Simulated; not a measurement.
## Why doesn't this Li3In2 calculation finish?

System: Li3In2, a thin unrelaxed slab with vacuum; the cell holds 10 atoms.

Method: DFT, r2SCAN, PAW, plane waves, scalar-relativistic (development build ahead of 0.2.0).

```yaml
crystal:
  lattice:
    - [5.538668, 0.0, 0.0]
    - [0.041307, 4.695183, 0.0]
    - [0.0, 0.0, 18.169646]
  atoms:
    - { symbol: Li, position: [0.961422, 0.034175, 0.024846] }
    - { symbol: Li, position: [0.60484, 0.538217, 0.205563] }
    - { symbol: Li, position: [0.932931, 0.072397, 0.167026] }
    - { symbol: Li, position: [0.541275, 0.571265, 0.359497] }
    - { symbol: Li, position: [0.689919, 0.549085, 0.064956] }
    - { symbol: Li, position: [0.355813, 0.994133, 0.24706] }
    - { symbol: In, position: [0.145545, 0.622417, 0.128705] }
    - { symbol: In, position: [0.779379, 0.039004, 0.320217] }
    - { symbol: In, position: [0.420581, 0.008984, 0.086881] }
    - { symbol: In, position: [0.086564, 0.521918, 0.296466] }
hamiltonian:
  xc: r2scan
  pseudopotentials: { kind: paw }
basis:
  ecutwfc: 500
kpoints:
  mp_grid: { grid: [5, 5, 1] }
scf:
  occupations: { method: gaussian, width: 0.1 }
  lower_state_search: "off"
  algorithm: density_mixing
  max_iter: 60
  mixing: { algorithm: anderson, ndim: 1, beta: 1.0, preconditioner: kerker }
output:
  forces: true
  stress: false
```

The starting density is a sum of atomic densities corrected by a trained network, so it is already close to self-consistency.

Launched as:
```sh
dft run input.yaml --threads 2 --pin off --max-ram 5120MiB --backend cpu --events-out ev --progress --plain --runs-dir out
```

Wall time and machine: 3.5 min on 2 threads of Arm Neoverse V2, on a shared host, peak memory 1.3 GiB.

| iteration | Harris–Foulkes energy + 23679 (eV) | largest residual (eV) |
| --- | --- | --- |
| 1 | 0.5604 | 1.19e-01 |
| 2 | 0.5018 | 2.49e-02 |
| 3 | 0.5018 | 1.20e-02 |
| 4 | 0.5020 | 5.73e-03 |
| 5 | 0.5018 | 3.84e-03 |
| 6 | 0.5017 | 2.62e-03 |
| 12 | 0.5011 | 7.07e-04 |
| 17 | 0.5008 | 3.10e-04 |
| 22 | 0.5005 | 1.44e-04 |
| 28 | 0.5002 | 5.87e-05 |
| 33 | 0.5001 | 2.81e-05 |
| 39 | 0.5000 | 1.16e-05 |
| 44 | 0.5000 | 5.64e-06 |
| 49 | 0.4999 | 2.74e-06 |
| 55 | 0.4999 | 1.15e-06 |
| 56 | 0.4999 | 9.99e-07 |
| 57 | 0.4999 | 8.65e-07 |
| 58 | 0.4999 | 7.50e-07 |
| 59 | 0.4999 | 6.49e-07 |
| 60 | 0.4999 | 5.62e-07 |

The run ends with: did not converge after 60 iterations: dr2 = 5.62e-7 (threshold 1.00e-7), under the density mixer `anderson` [...]

Problem. Diagnose the failure and say what to change.

Solution. The residual is still falling at the end, but too slowly: by 5.3 decades in 60 iterations (from 1.2e-01 to 5.6e-07 eV); the run has run out of iterations. The setting at fault is “linear mixing, β 1.0, Kerker”: with the default settings (MSR1 mixing, preconditioner LDOS) the same cell converges in 8 iterations, without spin polarisation. Changes that cure it: mixing history raised to 8 (15 iterations); iteration limit raised to 200 (72 iterations). No help: β lowered to 0.25 (still too slow, last residual 4e-04 eV).
